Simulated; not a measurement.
System: AlOs (CsCl type), 2 atoms in the cell.

Theory: PBE, all-electron LAPW, point nucleus in a development build.

k-mesh 8×8×8 Γ-centred; Fermi–Dirac smearing of 0.1 eV; no spin polarisation; no spin–orbit coupling.

```
Os Al
1.0
     3.02000    0.00000    0.00000
     0.00000    3.02000    0.00000
     0.00000    0.00000    3.02000
Os Al
1 1
Direct
  0.00000 0.00000 0.00000
  0.50000 0.50000 0.50000
```

Problem. What pressure does the calculation give?

Solution. The pressure is 0.11 GPa, so at these settings the cell is compressed and would expand.

The k-mesh is modest, so these values aren't fully converged in k.
